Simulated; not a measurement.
The elements of this relaxed trial crystal are hidden behind letters.

```
lattice vectors (Å)
   4.4402    0.0000    0.0000
   0.0000    4.4402    0.0000
   0.0000    0.0000    4.4402
fractional positions
X 0.5000 0.0000 0.7500
X 0.7500 0.5000 0.0000
X 0.0000 0.7500 0.5000
X 0.5000 0.0000 0.2500
X 0.2500 0.5000 0.0000
X 0.0000 0.2500 0.5000
Z 0.0000 0.5000 0.7500
Z 0.7500 0.0000 0.5000
Z 0.5000 0.7500 0.0000
Z 0.0000 0.5000 0.2500
Z 0.2500 0.0000 0.5000
Z 0.5000 0.2500 0.0000
```

These are results of DFT PBE, scalar-relativistic, plane waves, PAW, not measurements. Settings of the last relaxation (12-atom cell): 420 eV, 6×6×6 k points, Gaussian smearing of 0.02 eV, no spin polarisation.

* Space group: Pm-3n (No. 223)
* Conventional cell: a = 4.440 Å
* Volume per atom: 7.29 Å³
* Density: 2.82 g/cm³
* Energy over the elements: −0.917 eV/atom
* Gap on the 6×6×6 mesh of the 12-atom cell: 4.63 eV

Energies are uncorrected and count from the elements' standard states at the same level.

Q: X is a p-block element of period 2 and Z is a p-block element of period 2. Which elements are they?

A: X = B, Z = N, so the formula is BN. Density times volume gives a mean mass of 2.82 × 7.29/1.6605 = 12.4 u per atom, and this set has 12.4 u. B has 4 N at 1.57 Å; N is surrounded by 4 B at 1.57 Å. Swapping B and N gives the same structure, so either order is right.

Kohn–Sham gaps at this level usually fall short of measured ones. Symmetry constrained the relaxation, so the result can be a saddle point. Another cell of BN relaxed alike, in Pnma, lies 63 meV/atom lower, so this cell isn't the stable form at this level.

Wall time of the runs, where recorded: PBE single point (12 atoms), 2 s; PBE cell relaxation (3 runs, 8 to 12 atoms), 15 to 39 s each. They ran on one thread of Arm Neoverse V1. Launch command: `dft run input.yaml --threads 1 --pin off --max-ram 2560MiB --backend cpu --events-out ev --progress --plain --runs-dir out`. Each time covers all that its run computed. The hosts were shared, so the times are rough. The program was a development build.
